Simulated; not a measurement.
Molecular dynamics on a 2×2×3 supercell (24 atoms) of AlN (rocksalt), relaxed with r2SCAN. Forces come from r2SCAN: Langevin thermostat and barostat (NPT), 100 K, steps of 2 fs. Spin polarisation is off, nuclei are classical, and the run is far too short for thermal averages. The structure comes from a prototype and may be hypothetical.

```yaml
crystal:
  lattice:
    - [0.0, 4.0377368908, 4.0377368908]
    - [4.0377368908, 0.0, 4.0377368908]
    - [6.0566053362, 6.0566053362, 0.0]
  atoms:
    - { symbol: Al, position: [0.0, 0.0, 0.0] }
    - { symbol: "N", position: [0.25, 0.25, 0.1666666667] }
    - { symbol: Al, position: [0.0, 0.0, 0.3333333333] }
    - { symbol: "N", position: [0.25, 0.25, 0.5] }
    - { symbol: Al, position: [0.0, 0.0, 0.6666666667] }
    - { symbol: "N", position: [0.25, 0.25, 0.8333333333] }
    - { symbol: Al, position: [0.0, 0.5, 0.0] }
    - { symbol: "N", position: [0.25, 0.75, 0.1666666667] }
    - { symbol: Al, position: [0.0, 0.5, 0.3333333333] }
    - { symbol: "N", position: [0.25, 0.75, 0.5] }
    - { symbol: Al, position: [0.0, 0.5, 0.6666666667] }
    - { symbol: "N", position: [0.25, 0.75, 0.8333333333] }
    - { symbol: Al, position: [0.5, 0.0, 0.0] }
    - { symbol: "N", position: [0.75, 0.25, 0.1666666667] }
    - { symbol: Al, position: [0.5, 0.0, 0.3333333333] }
    - { symbol: "N", position: [0.75, 0.25, 0.5] }
    - { symbol: Al, position: [0.5, 0.0, 0.6666666667] }
    - { symbol: "N", position: [0.75, 0.25, 0.8333333333] }
    - { symbol: Al, position: [0.5, 0.5, 0.0] }
    - { symbol: "N", position: [0.75, 0.75, 0.1666666667] }
    - { symbol: Al, position: [0.5, 0.5, 0.3333333333] }
    - { symbol: "N", position: [0.75, 0.75, 0.5] }
    - { symbol: Al, position: [0.5, 0.5, 0.6666666667] }
    - { symbol: "N", position: [0.75, 0.75, 0.8333333333] }
kpoints:
  mp_grid: { grid: [4, 4, 2] }
hamiltonian:
  xc: r2scan
scf:
  occupations: { method: fermi_dirac, width: 0.02 }
md:
  ensemble: npt_langevin
  temperature: 100
  timestep: 2.0
  n_steps: 40
  initial_velocities: maxwell_boltzmann
  seed: 5739
```

Command: `dft run input.yaml --threads 4 --pin off --max-ram 3686MiB --backend cpu --events-out ev --progress --plain --runs-dir out`. It ended after 7.6 min on 4 threads of Arm Neoverse N1, on a shared host, load about 0.9 per core; peak host memory 1.4 GiB.

```csv
step,t (fs),T (K),free energy F from step 0 (meV/atom),kinetic energy (meV/atom),pressure (GPa),volume (Å³/atom),largest force (eV/Å)
0,0,96,0.0,12.4,0.16,8.23,0.00
1,2,98,0.5,12.7,0.19,8.23,0.23
2,4,94,1.8,12.1,0.22,8.23,0.44
3,6,75,3.7,9.7,0.20,8.23,0.64
4,8,57,5.8,7.4,0.15,8.24,0.78
5,10,40,7.6,5.2,0.11,8.24,0.93
6,12,32,9.0,4.2,0.07,8.24,1.05
7,14,33,9.7,4.3,0.01,8.25,1.15
8,16,38,9.8,4.9,-0.06,8.25,1.18
9,18,45,9.6,5.8,-0.13,8.25,1.19
10,20,48,9.5,6.2,-0.21,8.25,1.18
11,22,52,9.4,6.7,-0.23,8.26,1.13
12,24,52,9.5,6.8,-0.21,8.25,1.06
13,26,52,9.6,6.8,-0.20,8.25,1.13
14,28,52,9.8,6.7,-0.22,8.25,1.18
15,30,56,10.0,7.2,-0.23,8.25,1.21
16,32,52,10.2,6.8,-0.22,8.25,1.19
17,34,55,10.4,7.2,-0.21,8.25,1.14
18,36,56,10.3,7.2,-0.19,8.25,1.08
19,38,62,10.0,8.0,-0.16,8.25,1.01
20,40,72,9.5,9.3,-0.17,8.25,0.93
21,42,75,9.0,9.6,-0.15,8.25,0.89
22,44,79,8.7,10.2,-0.08,8.25,1.06
23,46,79,8.5,10.2,-0.04,8.25,1.16
24,48,75,8.1,9.7,0.00,8.25,1.16
```

The temperature starts at 96 K, is lowest at step 6 (32 K, 12 fs) and ends at 75 K. The thermostat hasn't had time to restore it. The atoms start on their lattice sites with kinetic energy alone, so much of it first passes into potential energy. The job's limit cut the run after 24 of 40 steps.

Positions (Å) and forces (eV/Å) at step 24:
```
cell (Å): 0.000 4.040 4.040; 4.040 0.000 4.040; 6.061 6.061 0.000
Al   0.017   0.005  -0.023    -0.308   0.047   0.238
N    1.989   2.005   1.989     0.289   0.299  -0.101
Al   2.022   1.999   0.004    -0.092   0.063  -0.063
N    4.039   4.021   2.000     0.020   0.448   0.154
Al   4.026   4.055   0.018     0.416  -0.094  -0.200
N    6.079   6.086   2.011    -0.438  -0.234   0.035
Al   2.003  -0.010   2.009     0.124   0.322  -0.074
N    4.020   2.053   4.001     0.411  -0.506   0.334
Al   4.039   2.025   2.023    -0.109  -0.206  -0.272
N    6.062   4.094   4.022     0.050  -0.630   0.272
Al   6.092   4.020   2.055    -0.445   0.423  -0.638
N    8.118   6.065   4.044    -0.533  -0.010  -0.066
Al  -0.034   2.052   2.011     0.295  -0.331  -0.231
N    2.004   3.983   4.017     0.120   1.141  -0.163
Al   2.011   4.031   1.997    -0.109   0.054   0.062
N    4.046   6.071   4.039    -0.197  -0.066  -0.208
Al   4.048   6.063   2.021     0.190   0.004  -0.060
N    6.070   8.091   4.022    -0.410  -0.218   0.182
Al   1.986   2.022   4.031     0.422  -0.137  -0.245
N    4.020   4.051   6.025     0.236  -0.066   0.209
Al   4.041   4.036   3.993    -0.128   0.133   0.461
N    6.069   6.066   6.080     0.063  -0.123  -0.225
Al   6.081   6.087   4.025    -0.268  -0.004   0.070
N    8.055   8.099   6.032     0.403  -0.310   0.530
```
